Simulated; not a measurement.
Computed with an electronic-structure code, DFT PBE, scalar-relativistic, plane waves, PAW. All cells share a 420 eV cutoff and Γ-centred k meshes spaced about 0.3 Å⁻¹ or finer (0.25 for metals, 2π included). No spin polarisation.

Temperature and zero-point effects are left out.

Two relaxed structures of Sc2GaN3:

A.

```yaml
crystal:
  lattice:
    - [-1.56933, 2.25432, 4.65443]
    - [1.56933, -2.25432, 4.65443]
    - [1.56933, 2.25432, -4.65443]
  atoms:
    - { symbol: Sc, position: [0.66561, 0.66561, 0.00000] }
    - { symbol: Sc, position: [0.33439, 0.33439, 0.00000] }
    - { symbol: Ga, position: [0.00000, 0.00000, 0.00000] }
    - { symbol: N, position: [0.50000, 0.00000, 0.50000] }
    - { symbol: N, position: [0.16247, 0.66247, 0.50000] }
    - { symbol: N, position: [0.83753, 0.33753, 0.50000] }
```

B.

```yaml
crystal:
  lattice:
    - [3.21344, 0.00000, 0.00000]
    - [-1.60672, 2.78292, 0.00000]
    - [0.00000, 0.00000, 8.09727]
  atoms:
    - { symbol: Sc, position: [0.00000, 0.00000, 0.16110] }
    - { symbol: Sc, position: [0.33333, 0.66667, 0.48710] }
    - { symbol: Ga, position: [0.00000, 0.00000, 0.83354] }
    - { symbol: N, position: [0.33333, 0.66667, 0.95260] }
    - { symbol: N, position: [0.00000, 0.00000, 0.60460] }
    - { symbol: N, position: [0.66667, 0.33333, 0.29106] }
```

Question: Which would you expect to be lower, and how large is the difference?

Answer: A is lower, by 9 meV/atom. A has Sc and Ga ordered on rock salt sites, space group Immm (No. 71), 11.0 Å³/atom and a gap of 0.89 eV on its mesh; B has space group P3m1 (No. 156), 12.1 Å³/atom and a gap of 2.04 eV. Counting N atoms around Ga and Sc (those within 1.25 times the shortest such distance or 1.15 times the sum of covalent radii, 1.27 where that leaves under three; a plus sign parts nearer from farther groups), A has Sc 6, Ga 6 and B has Sc 3+3, Ga 1+3. The denser one is the lower, and pressure would at first widen the difference. Both come from trial cells of a structure search, whose lowest cell (Cmc2_1, 12.9 Å³/atom) lies 27 meV/atom below the lower of the two.

Kohn–Sham gaps at this level usually fall short of measured ones. Cells relaxed within their symmetry can be saddle points. Some structure types and database cells were kept out of the candidates from the start, so a known form may be missing.

Time and hardware: 3 of the runs behind this (PBE cell relaxation; inputs of 6 to 12 atoms) needed 77 s to 17 min of wall time each, on one thread of Arm Neoverse V1. Launch command: `dft run input.yaml --threads 1 --pin off --max-ram 2560MiB --backend cpu --events-out ev --progress --plain --runs-dir out`. The hosts were shared, so the times are rough. The program was a development build.
